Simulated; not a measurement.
A plane-wave DFT run (scalar-relativistic PAW potentials unless the input names others): input and command.

```yaml
crystal:
  lattice:
    - [4.492296829, 0.0, 0.0]
    - [0.0, 4.492296829, 0.0]
    - [0.0, 0.0, 4.492296829]
  atoms:
    - { symbol: Co, position: [0.0, 0.0, 0.0], spin: 1.85 }
    - { symbol: Sn, position: [0.0, 0.5, 0.5] }
    - { symbol: Sn, position: [0.5, 0.0, 0.5] }
    - { symbol: Sn, position: [0.5, 0.5, 0.0] }
basis:
  ecutwfc: "450 eV"
  xc_grid: 2
kpoints:
  mp_grid: { grid: [10, 10, 10] }
hamiltonian:
  xc: pbe
scf:
  occupations: { method: gaussian, width: 0.1 }
output:
  forces: true
  eigenvalues: true
  stress: true
magnetization:
  spin_polarized: true
```

```bash
dft run input.yaml --threads 1 --pin off --max-ram 2560MiB --backend cpu --events-out ev --progress --plain --runs-dir out
```

Abridged log:
```
Basis set: ecut = 450 eV, 1935 PW (Γ), exchange–correlation on 64×64×64 points (8 copies of the dense FFT grid, shifted against one another)
Bands: 37, of which v1, the nominal top of the filled ones, is band 30 counted from 1 (29 counted from 0)
Symmetry: 48 space group operations
k-points: 56 of 1000
SCF iter   1: F=—  HF=-23195.562919 eV  |F-HF|=—  |Δ(HF+E_count)|=         —  Δρ=2.51e-2 (↑1.78e-2 ↓2.51e-2) dr2=1.89e0  dr2_m=2.58e-2  M=1.547 μB ∫|m|=1.787 μB  β_m=0.30  ethr=3.10e-3  ⟨swp⟩=7.0  Hψ=17049  notcnv=0  defer=10
Mixer restart at iter 1: flushing history
spin=Collinear: Kerker preconditioning applied to the charge; magnetization (m = ρ↑ − ρ↓) channel mixes plain (no charge-response kernel on spin).
SCF iter   2: F=—  HF=-23196.433302 eV  |F-HF|=—  |Δ(HF+E_count)|=   8.70e-1  Δρ=1.57e-2 (↑6.47e-3 ↓1.57e-2) dr2=7.37e-1  dr2_m=3.40e-2  M=1.499 μB ∫|m|=1.754 μB  β_m=0.45  ethr=3.10e-3  ⟨swp⟩=2.0  Hψ=6319  notcnv=0  defer=186
SCF iter   3: F=—  HF=-23196.920962 eV  |F-HF|=—  |Δ(HF+E_count)|=   4.88e-1  Δρ=1.69e-2 (↑4.43e-3 ↓1.69e-2) dr2=6.06e-1  dr2_m=5.48e-2  M=1.385 μB ∫|m|=1.630 μB  β_m=0.25  ethr=1.25e-3  ⟨swp⟩=2.2  Hψ=5425  notcnv=0  defer=191
SCF iter   4: F=—  HF=-23197.035560 eV  |F-HF|=—  |Δ(HF+E_count)|=   1.15e-1  Δρ=1.04e-2 (↑1.04e-2 ↓5.56e-3) dr2=1.00e-1  dr2_m=8.27e-3  M=1.361 μB ∫|m|=1.616 μB  β_m=0.50  ethr=1.03e-3  ⟨swp⟩=2.7  Hψ=6258  notcnv=0  defer=195
SCF iter   5: F=—  HF=-23196.991911 eV  |F-HF|=—  |Δ(HF+E_count)|=   4.36e-2  Δρ=6.91e-3 (↑2.91e-3 ↓6.91e-3) dr2=3.84e-2  dr2_m=4.33e-3  M=1.409 μB ∫|m|=1.653 μB  β_m=0.75  ethr=1.70e-4  ⟨swp⟩=2.0  Hψ=6106  notcnv=0  defer=193
SCF iter   6: F=—  HF=-23196.997672 eV  |F-HF|=—  |Δ(HF+E_count)|=   5.76e-3  Δρ=5.83e-3 (↑1.13e-3 ↓5.83e-3) dr2=3.16e-2  dr2_m=4.95e-3  M=1.459 μB ∫|m|=1.709 μB  β_m=0.87  ethr=6.50e-5  ⟨swp⟩=2.0  Hψ=7799  notcnv=0  defer=195
SCF iter   7: F=—  HF=-23197.004526 eV  |F-HF|=—  |Δ(HF+E_count)|=   6.85e-3  Δρ=9.14e-4 (↑9.53e-5 ↓9.14e-4) dr2=8.14e-4  dr2_m=1.48e-4  M=1.466 μB ∫|m|=1.724 μB  β_m=0.94  ethr=5.36e-5  ⟨swp⟩=2.0  Hψ=5118  notcnv=0  defer=195
SCF iter   8: F=—  HF=-23197.004785 eV  |F-HF|=—  |Δ(HF+E_count)|=   2.59e-4  Δρ=1.06e-4 (↑1.06e-4 ↓4.69e-5) dr2=5.54e-6  dr2_m=4.05e-6  M=1.466 μB ∫|m|=1.727 μB  β_m=0.97  ethr=1.38e-6  ⟨swp⟩=2.0  Hψ=8202  notcnv=0  defer=195
SCF iter   9: F=—  HF=-23197.004783 eV  |F-HF|=—  |Δ(HF+E_count)|=   1.27e-6  Δρ=1.03e-4 (↑1.01e-5 ↓1.03e-4) dr2=7.75e-6  dr2_m=2.42e-6  M=1.466 μB ∫|m|=1.728 μB  β_m=0.97  ethr=9.39e-9  ⟨swp⟩=2.0  Hψ=7513  notcnv=0  defer=195
SCF iter  10: F=—  HF=-23197.004785 eV  |F-HF|=—  |Δ(HF+E_count)|=   1.47e-6  Δρ=4.36e-5 (↑6.30e-6 ↓4.36e-5) dr2=1.45e-6  dr2_m=4.95e-7  M=1.466 μB ∫|m|=1.729 μB  β_m=0.96  ethr=9.39e-9  ⟨swp⟩=2.0  Hψ=6035  notcnv=0  defer=195
SCF iter  11: F=—  HF=-23197.004785 eV  |F-HF|=—  |Δ(HF+E_count)|=   2.26e-7  Δρ=8.86e-6 (↑5.18e-6 ↓8.86e-6) dr2=3.28e-8  dr2_m=3.86e-8  M=1.466 μB ∫|m|=1.728 μB  β_m=0.96  ethr=2.46e-9  ⟨swp⟩=2.0  Hψ=4769  notcnv=0  defer=195
SCF iter  12: F=—  HF=-23197.004785 eV  |F-HF|=—  |Δ(HF+E_count)|=   3.35e-9  Δρ=3.43e-6 (↑4.08e-7 ↓3.43e-6) dr2=9.86e-9  dr2_m=2.70e-9  M=1.466 μB ∫|m|=1.728 μB  β_m=0.98  ethr=5.57e-11  ⟨swp⟩=3.0  Hψ=7235  notcnv=0  defer=195
SCF iter  13: F=-23197.004785 eV  HF=-23197.004785 eV  |F-HF|=3.91e-9  |Δ(HF+E_count)|=  8.15e-10  Δρ=1.88e-6 (↑2.82e-7 ↓1.88e-6) dr2=4.42e-9  dr2_m=5.63e-10  M=1.466 μB ∫|m|=1.728 μB  ethr=1.67e-11  ⟨swp⟩=8.1  Hψ=16087  notcnv=0
SCF 1 converged in 13 iterations: F = -23197.004785 eV  dr2 = 4.42e-9
SCF converged after 13 iterations
Magnetization: 1.4665 μB (30.2332 up, 28.7668 down)
Absolute magnetization: 1.7244 μB (∫|ρ↑−ρ↓|, with the PAW one-centre terms)
Spin contamination: 0.1397 ħ² per cell (⟨S²⟩ above its minimum at these occupations)
Per-site moments (μB) at R_I (Å): [(1.54785974, 1.31032008), (-0.00635697, 1.31032008), (-0.00635697, 1.31032008), (-0.00635697, 1.31032008)]
Free energy (F): -23197.004785 eV
Harris-Foulkes:  -23197.004785 eV  (|F-HF|=3.91e-9)
Internal energy: -23196.983551 eV  (E = F + TS)
E sigma→0 (E₀):  -23196.994168 eV
Entropy (-TS):   -0.021234 eV (-5.309 meV/atom)
Fermi energy:    12.151102 eV
--- Forces (eV/Å), atoms counted from 1 ---
  atom   1  Co     0.00000000     0.00000000     0.00000000
  atom   2  Sn     0.00000000     0.00000000     0.00000000
  atom   3  Sn     0.00000000     0.00000000     0.00000000
  atom   4  Sn     0.00000000     0.00000000     0.00000000
--- Stress (GPa, compression-positive) ---
       -0.003371       0.000000       0.000000
        0.000000      -0.003371       0.000000
        0.000000       0.000000      -0.003371
  P = ⅓ Tr σ = -0.0034 GPa (-0.034 kbar)
```

Apart from outputs, empty bands and the relaxation, which only the reference makes, the input differs from a reference run on usual settings in basis.ecutwfc: 420 → "450 eV"; basis.xc_grid: not typed → 2. The reference, at the same geometry, ended its own course with pressure 0.00 GPa, largest force 0.000 eV/Å, no gap on the mesh. This run converged in 13 SCF iterations with an energy at zero smearing 0.72 meV/atom below the reference's, pressure 0.00 GPa, largest force 0.000 eV/Å, no gap on the mesh.

The run took 16 s on 1 thread of Intel(R) Xeon(R) 6975P-C (Granite Rapids), on a shared host, peak memory 0.63 GiB.